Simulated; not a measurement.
Put CoSi in Pnma (No. 62): Co on 4c; Si on 4c. This trial cell of CoSi was written down by chemical analogy.

These are results of DFT PBE, scalar-relativistic, plane waves, PAW, not measurements. Cutoff 420 eV, Γ-centred mesh, Gaussian smearing, collinear spin.

Energies over the elements count from the elements' standard structures at the same level, with no fitted energy shifts.

Question: Which cell and coordinates does it relax to?

Answer:

Space group Pnma (No. 62). a = 5.325 Å, b = 2.915 Å, c = 6.006 Å, α = 90.00°, β = 90.00°, γ = 90.00°
```tsv
atom	site	symmetry	x	y	z
Co	4c	.m.	0.9961	0.7500	0.8019
Si	4c	.m.	0.3117	0.7500	0.0587
```

It has the MnP type. Co has 6 Si at 2.28–2.38 Å and 6 Co at 2.73–2.91 Å; Si has 6 Co at 2.28–2.38 Å, 2 Si at 2.58 Å and 2 Si at 2.91 Å. Another local minimum with the same sites may exist.

Question: And its energy and gap?

Answer: The energy over the elements is −0.52 eV/atom. The gap on the 6×10×6 mesh of the 8-atom cell is 0 eV (a metal) and the net moment per atom is 0.10 μB. The moment by site is Co 0.2 (×4) μB.

The last run used collinear spin and Gaussian smearing of 0.10 eV. The magnetic state reached may not be the lowest. Symmetry constrained the relaxation, so the result can be a saddle point. Another cell of the same search, in P2_13, lies 81 meV/atom lower, so this cell isn't the stable form at this level. Site moments count only spheres around the atoms; the net moment includes the space between them.

Run times: 3 of the runs behind this (PBE cell relaxation; inputs of 8 atoms) took 2.3 to 11 min of wall time each, on one thread of Intel Xeon at 2.5 GHz (Skylake/Cascade Lake). Launch command: `dft run input.yaml --threads 1 --pin off --max-ram 2560MiB --backend cpu --events-out ev --progress --plain --runs-dir out`. The hosts were shared, so the times are rough. The program was a development build.
